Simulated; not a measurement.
## How an unstable Zr3N structure lowers its energy

The calculation used an electronic-structure code, DFT PBE, scalar-relativistic, plane waves, PAW. Settings: cutoff 420 eV, Γ-centred meshes no coarser than 0.19 Å⁻¹ for metals and 0.3 Å⁻¹ for insulators (2π included), Gaussian smearing.

The start was the A15 type (Pm-3n, No. 223), relaxed within its symmetry. A cell of 8 atoms (1 times the primitive one) was then disturbed at random, relaxed without symmetry and relaxed once more on a fine mesh. For metals, differences of a few meV/atom aren't resolved.

Before:

Space group Pm-3n (No. 223). a = 5.242 Å, b = 5.242 Å, c = 5.242 Å, α = 90.00°, β = 90.00°, γ = 90.00°
```tsv
atom	site	symmetry	x	y	z
Zr	6c	-4m.2	0.0000	0.5000	0.2500
N	2a	m-3.	0.0000	0.0000	0.0000
```

After:

```cif
data_structure
_symmetry_space_group_name_H-M 'C2/m'
_symmetry_Int_Tables_number 12
_cell_length_a 10.2892
_cell_length_b 4.5456
_cell_length_c 6.5585
_cell_angle_alpha 90.000
_cell_angle_beta 108.940
_cell_angle_gamma 90.000
_cell_volume 290.14
loop_
_atom_site_label
_atom_site_type_symbol
_atom_site_symmetry_multiplicity
_atom_site_Wyckoff_symbol
_atom_site_fract_x
_atom_site_fract_y
_atom_site_fract_z
_atom_site_occupancy
Zr1 Zr 2 a 0.00000 0.00000 0.00000 1
Zr2 Zr 2 c 0.00000 0.00000 0.50000 1
Zr3 Zr 4 i 0.66941 0.00000 0.34610 1
Zr4 Zr 4 i 0.82023 0.50000 0.16303 1
N1 N 4 i 0.83864 0.00000 0.66820 1
```

Q: Is this a distortion of the same structure or a reconstruction, and what lowers the energy?

A: A reconstruction, from Pm-3n (No. 223) to C2/m (No. 12). Each Zr has on average 12 Zr contacts in place of 10, longer on average (3.09 → 3.25 Å); N–Zr bonds form, at 2.25 Å where the closest pair was 2.93 Å apart.

Q: What does it gain?

A: 1522 meV/atom, with the volume going from 18.01 to 18.13 Å³/atom. Against the elements the energy goes from 0.63 to -0.89 eV/atom.

Cost: 4 runs of about 12 core-minutes in all, on Intel Xeon 6975P-C (Granite Rapids) (shared hosts).